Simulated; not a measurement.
Method: DFT PBE, scalar-relativistic, plane waves, PAW. Cutoff 420 eV, Γ-centred meshes of about 0.25 Å⁻¹ or finer for metals and 0.3 Å⁻¹ for insulators (2π included), Gaussian smearing. No spin polarisation.

All energies are static (0 K, no zero-point motion).

Compare these two cells of Nb₅N, each relaxed at this level.

A. Space group I4/m (No. 87), tetragonal, a = 6.540 Å, c = 4.555 Å. Nb on a site of symmetry 4/m has 2 N at 2.28 Å, 4 Nb at 2.84 Å and 8 Nb at 3.11 Å; around Nb on a site of symmetry m lie 1 N at 2.12 Å and 12 Nb at 2.84–3.11 Å; around N lie 4 Nb at 2.12 Å and 2 Nb at 2.28 Å.

B. Space group I4/mmm (No. 139), tetragonal, a = 3.242 Å, c = 18.248 Å. Nb on a site of symmetry 4mm has 1 N at 2.07 Å, 4 Nb at 2.83 Å and 9 Nb at 3.09–3.33 Å; around Nb on a site of symmetry 4/mmm lie 4 N at 2.29 Å, 12 Nb at 3.09–3.24 Å and 2 Nb at 3.73 Å; around Nb on a second site of symmetry 4mm lie 8 Nb at 2.83 Å, 5 Nb at 3.24–3.33 Å and 1 Nb at 3.73 Å; around N lie 2 Nb at 2.07 Å and 4 Nb at 2.29 Å.

Question: Which form is favoured at zero pressure, and by what margin per atom?

Answer: B is lower, by 87 meV/atom. A has space group I4/m (No. 87), 16.2 Å³/atom and no gap on its mesh; B has space group I4/mmm (No. 139), 16.0 Å³/atom and no gap. Counting Nb atoms around N (those within 1.25 times the shortest such distance or 1.15 times the sum of covalent radii; a plus sign parts nearer from farther groups), A has N 6 and B has N 2+4. Both come from trial cells of a structure search.

With atoms moved at random, B came back. A had no clear such test and can be a saddle point.

The preference for B probably comes from the metal framework more than from the Nb–N bonds. Nitrogen has six Nb neighbours in both cells, and the 2+4 split in B marks a stronger axial distortion of the octahedron, not a lower coordination number. The niobium arrangements differ more. In A, the twelve Nb neighbours at 2.84–3.11 Å suggest a distorted close-packed host. B gathers its nitrogen into rock-salt-like layers, leaving nitrogen-free slabs between them where Nb has eight Nb neighbours at 2.83 Å and a further shell beyond, much as in bcc niobium. A group 5 metal with a partly filled d band strongly favours bcc over close packing, so at this low nitrogen content keeping bcc-like regions should pay off. B is also slightly denser, so modest pressure should not favour A. The comparison does not show whether B would resist separation into nitrogen-poor bcc niobium and a richer nitride such as Nb₂N.

Cost: of two of the runs behind this (PBE cell relaxation; inputs of 6 atoms), the shorter took 90 s of wall time and the longer 4.6 min, on one thread of Arm Neoverse V1. Launch command: `dft run input.yaml --threads 1 --pin off --max-ram 2560MiB --backend cpu --events-out ev --progress --plain --runs-dir out`. The machines were shared, so the times are rough. The program was a development build.
